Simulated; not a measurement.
Cu started on a Ti site and an O vacancy, 6.84 Å apart on the ideal sites in rutile TiO2, 71 atoms, charge −1

All numbers come from an electronic-structure code (PAW, plane waves, no spin–orbit coupling) at the single k point (¼, ¼, ¼) without its symmetry partners. The atoms were relaxed with PBEsol in a fixed cell; other functionals are single points on those atoms unless said otherwise. The valence top and gap of the host come from its small cell on a dense mesh, with the band extrema sought between the mesh points, lined up by the mean potential, PBEsol gap 1.87 eV, HSE06 gap 3.40 eV, r²SCAN gap 2.24 eV. The charge correction uses an assumed dielectric constant of 100.

Cell: a = 9.183 Å, b = 9.183 Å, c = 8.817 Å, α = 90.00°, β = 90.00°, γ = 90.00°.

Nearest atoms after relaxation, from the placed atom (for vacancies from the middle of the vacant sites): O at 2.03 Å, O at 2.03 Å, O at 2.08 Å, O at 2.08 Å, O at 2.09 Å, O at 2.10 Å, Ti at 2.84 Å, Ti at 2.85 Å.

Chemical potentials μ are those of reference phases of the elements at zero temperature by the same functional (the usual solids, diamond for C, grey Sn, and the molecules H2, N2, O2, F2, Cl2, Br2 and S8).

| functional | E(defect) − E(host) − Σ nμ + q·E_VBM (eV) | monopole (eV) | alignment (eV) | formation energy at E_F = VBM (eV) | moment (μB) | wall time, shared host |
| --- | --- | --- | --- | --- | --- | --- |
| PBEsol | 11.47 | 0.02 | 0.16 | 11.65 | 0 (no spin) | 40 s on NVIDIA H100 (relaxation) |
| HSE06 | 13.12 | 0.02 | 0.18 | 13.32 | 0 (no spin) | 63 s on NVIDIA H100 |
| r²SCAN | 12.38 | 0.02 | 0.16 | 12.56 | 0 (no spin) | 15 s on NVIDIA H100 |

HSE06 one-electron levels near the gap (the ten most localised at most), from the host's valence top, not corrected for the charge's images:

| level (eV) | spin | filling | atoms sharing it | element of the atom with most weight |
| --- | --- | --- | --- | --- |
| -0.26 | both | 2.00 | 46.8 | spread |
| 0.68 | both | 2.00 | 1.3 | Cu |
| 0.77 | both | 2.00 | 1.4 | Cu |
| 0.83 | both | 2.00 | 1.4 | Cu |
| 1.94 | both | 2.00 | 2.1 | Cu |
| 2.05 | both | 2.00 | 2.1 | Cu |
| 3.64 | both | 0.00 | 20.0 | Ti |
| 3.65 | both | 0.00 | 13.9 | Ti |

r²SCAN one-electron levels near the gap (the ten most localised at most), from the host's valence top, not corrected for the charge's images:

```csv
level (eV),spin,filling,atoms sharing it,element of the atom with most weight
-0.24,both,2.00,47.5,spread
0.48,both,2.00,1.3,Cu
0.62,both,2.00,1.4,Cu
0.67,both,2.00,1.4,Cu
1.65,both,2.00,2.2,Cu
1.66,both,2.00,2.3,Cu
2.48,both,0.00,15.2,Ti
2.48,both,0.00,19.9,Ti
```

All elements are taken at their own reference at once; growth conditions shift these energies, within the limits that competing phases set.

The runs had no spin; a d shell or close levels can favour a state with a moment.

One k point and a cell of this size can leave errors of several tenths of an eV in such numbers.

The five filled, Cu-centred levels in the gap point to a full d shell, so the copper is probably Cu(I). This fits the electron count: the oxygen vacancy supplies two electrons and the net charge a third, turning the formal Cu(IV) of a neutral substituted Ti site into d¹⁰. No filled level centred on Ti appears in the gap, which suggests that the vacancy's electrons have moved to copper rather than staying behind as Ti(III).

Both functionals place three d levels below two others, as expected for a roughly octahedral ligand field. The upper pair is shared by more atoms, consistent with σ-antibonding mixing with O 2p. The Cu–O contacts, from 2.03 to 2.10 Å, are long beside the short bonds of linearly coordinated Cu(I), probably because the lattice holds copper in a site made for Ti(IV). The high formation energy largely reflects the loss of strong Ti–O bonding, which copper cannot replace. A single charge state and separation establish neither a charge-transition level nor binding between copper and the vacancy.
